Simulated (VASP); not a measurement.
# TiO₂: constrained RPA: how the levels kept from screening move one pair's Coulomb integrals

TiO₂, molecule in box, 3 atoms in the cell. PBE, constrained RPA for the effective Coulomb interaction; PAW potentials O_GW, Ti_sv_GW (PBE set).

Room added around the molecule (Å): 8; Target states: HOMO and LUMO; Empty bands asked for: 260; Cutoff of the response function (eV): 80.

## Input

INCAR.step1:
```
ENCUT = 420
PREC = Accurate
ISMEAR = -1
SIGMA = 0.02
LASPH = True
EDIFF = 1E-7
GGA = PE
ALGO = Normal
NELM = 150
LWAVE = True
LCHARG = False
```

INCAR.step2, as INCAR.step1 but for:
```
- NELM = 150
+ NELM = 40
+ NELMIN = 12
+ NBANDS = 272
+ LOPTICS = True
```

INCAR.step3:
```
ENCUT = 420
PREC = Accurate
ISMEAR = -1
SIGMA = 0.02
LASPH = True
GGA = PE
ALGO = CRPA
NBANDS = 272
ENCUTGW = 80
PRECFOCK = Fast
LOCALIZED_BASIS = BLOCH
LWAVE = False
LCHARG = False
NTARGET_STATES = 12 13
```

INCAR.step4, as INCAR.step3 but for:
```
+ NCRPA_BANDS = 12 13
```

INCAR.step5 to INCAR.step6 change the same tag again: NCRPA_BANDS = 11 12 13 14, 10 11 12 13 14 15.

KPOINTS:
```
k-points
0
Gamma
  1 1 1
```

POSCAR:
```
TiO2
1.0
    9.9800000000      0.0000000000      0.0000000000
    0.0000000000      9.4200000000      0.0000000000
    0.0000000000      0.0000000000      9.2200000000
O Ti
2 1
Direct
    0.5990531000      0.5754140100      0.5662039100
    0.4009469000      0.4304458600      0.4337960900
    0.5202955800      0.4245859900      0.5539479400
```

Commands (each step's output is kept before the next begins):
```
cat potpaw_PBE.64/O_GW/POTCAR potpaw_PBE.64/Ti_sv_GW/POTCAR > POTCAR
cp INCAR.step1 INCAR
mpirun -np 4 vasp_std > vasp.out
cp INCAR.step2 INCAR
mpirun -np 4 vasp_std > vasp.out
cp INCAR.step3 INCAR
mpirun -np 4 vasp_std > vasp.out
rm WFULL*.tmp
cp INCAR.step4 INCAR
mpirun -np 4 vasp_std > vasp.out
rm WFULL*.tmp
cp INCAR.step5 INCAR
mpirun -np 4 vasp_std > vasp.out
rm WFULL*.tmp
cp INCAR.step6 INCAR
mpirun -np 4 vasp_std > vasp.out
```

## Result

- Smallest screened Coulomb mean in the table (eV): 7.22
- Largest (eV): 7.27

The same integrals with different levels kept from screening:

| Transitions left out of the screening | Number of target states | Screened Coulomb mean (eV) | Screened exchange between states (eV) | Bare exchange between states (eV) |
|---|---|---|---|---|
| nothing | 2 | 7.22 | 0.06 | 0.13 |
| HOMO and LUMO (bands 12 to 13) | 2 | 7.23 | 0.06 | 0.13 |
| HOMO-1 to LUMO+1 (bands 11 to 14) | 2 | 7.23 | 0.06 | 0.13 |
| HOMO-2 to LUMO+2 (bands 10 to 15) | 2 | 7.27 | 0.06 | 0.13 |

Target levels:

| Band | Energy (eV) | Occupation |
|---|---|---|
| 12 | -5.41 | 1.00 |
| 13 | -3.11 | 0.00 |

VASP 6.6.1 took 157 s on 4 cores (Intel Xeon Platinum 8259CL @ 2.50GHz (Skylake/Cascade Lake)), a shared host.
